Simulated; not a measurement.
The calculation used DFT PBE, scalar-relativistic, plane waves, PAW. Settings: cutoff 420 eV, Γ-centred meshes spaced at most about 0.3 Å⁻¹, and about 0.25 Å⁻¹ or finer for metals (2π included), Gaussian smearing. No spin polarisation.

All energies are static (0 K, no zero-point motion).

Two forms of HfSi₅ were relaxed alike.

A. Space group P-6m2 (No. 187), hexagonal, a = 3.561 Å, c = 9.561 Å. Hf has 6 Si at 2.76 Å, 2 Si at 3.06 Å and 6 Hf at 3.56 Å; Si on a site of symmetry 3m is surrounded by 3 Si at 2.39 Å, 3 Hf at 2.76 Å and 1 Si at 2.95 Å; Si on a second site of symmetry 3m has 3 Si at 2.39 Å, 3 Si at 2.68 Å and 1 Hf at 3.06 Å; around Si on a site of symmetry -6m2 lie 6 Si at 2.68 Å and 2 Si at 2.95 Å.

B. Space group I4/mmm (No. 139), tetragonal, a = 4.597 Å, c = 10.476 Å. Hf has 8 Si at 2.70 Å and 4 Si at 3.25 Å; Si on a site of symmetry 2mm has 1 Si at 2.40 Å, 2 Hf at 2.70 Å and 3 Si at 2.70–2.83 Å; around Si on a site of symmetry 4/mmm lie 8 Si at 2.70 Å and 4 Hf at 3.25 Å.

Task: Which would you expect to be lower, and how large is the difference?

Result: A is lower, by 202 meV/atom. A has space group P-6m2 (No. 187), 17.5 Å³/atom and no gap on its mesh; B has space group I4/mmm (No. 139), 18.4 Å³/atom and no gap. Counting Si atoms around Hf (those within 1.25 times the shortest such distance or 1.15 times the sum of covalent radii; a plus sign parts nearer from farther groups), A has Hf 6+2 and B has Hf 8+4. A holds Si–Si nets (shortest 2.39 Å); B holds Si–Si pairs (shortest 2.40 Å). The denser one is the lower, and pressure would at first widen the difference. Even the lower one lies +0.10 eV/atom against the reference forms of the elements (uncorrected), so neither is stable at this level. Both come from invented guesses.

Spin–orbit coupling, which can matter for Hf, is left out. Cells relaxed within their symmetry can be saddle points.
